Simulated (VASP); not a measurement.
A run of VASP 6.6.1 is set up as follows.

Contents of INCAR:

```
PREC     = Accurate       # precision mode
ENCUT    = 520            # plane-wave cutoff, eV
EDIFF    = 1E-6           # SCF threshold, eV
ISMEAR   = 0              # smearing method
SIGMA    = 0.04           # smearing width, eV
LREAL    = F              # projectors in reciprocal space
LASPH    = T              # aspherical terms in the spheres
NELM     = 100            # most SCF steps
ALGO     = Fast           # electronic algorithm
ISIF     = 2              # what is computed and relaxed
LWAVE    = F              # write WAVECAR
LCHARG   = T              # write CHGCAR
LDIPOL   = T            
IDIPOL   = 3            
DIPOL    = 0.5 0.5 0.501
GGA      = PS             # functional
IVDW     = 12             # dispersion correction
LELF     = T              # ELF
LVHAR    = T            
LVACPOTAV= T            
NBANDS   = 48             # bands
```

KPOINTS

```
Automatic mesh
0
Gamma
  12 12 1
```

File POSCAR:

```
In2SeS
1.0
    3.8774096402      0.0000000000      0.0000000000
   -1.9387048201      3.3579352493      0.0000000000
    0.0000000000      0.0000000000     28.7600000000
Se In S
2 4 2
Direct
    0.6666666667      0.3333333333      0.2672587486
    0.6666666667      0.3333333333      0.4558015949
    0.3333333333      0.6666666667      0.3138796955
    0.3333333333      0.6666666667      0.4093936408
    0.6666666667      0.3333333333      0.5931315908
    0.6666666667      0.3333333333      0.6891692963
    0.3333333333      0.6666666667      0.5529686535
    0.3333333333      0.6666666667      0.7295233441
```

Potentials or basis: VASP PAW PBE potentials, release 64 (Se, In_d, S).

Launch:

```bash
$ cat potpaw_PBE.64/Se/POTCAR potpaw_PBE.64/In_d/POTCAR potpaw_PBE.64/S/POTCAR > POTCAR
$ mpirun -np 1 vasp_std > vasp.out
```

(1) Estimate the dispersion energy per atom.

(2) Predict the band gap on the k mesh.

(3) Estimate the ionisation potential of the upper face.

(4) Estimate the largest force.

Results:

(1) -0.246 eV.

(2) 1.29 eV, indirect (least direct gap 1.36 eV).

(3) 5.91 eV.

(4) 0.021 eV/Å.

Caveat: the PAW data sets were made with another functional, which shifts forces and pressure a little; spin-orbit coupling is left out, which moves the levels of the heavy elements.

The PBEsol+D3(BJ) single point behind this (8 atoms in its input) took 12 min of wall time on one MPI rank of Intel Xeon Platinum 8488C (Sapphire Rapids). The host was shared with other jobs.
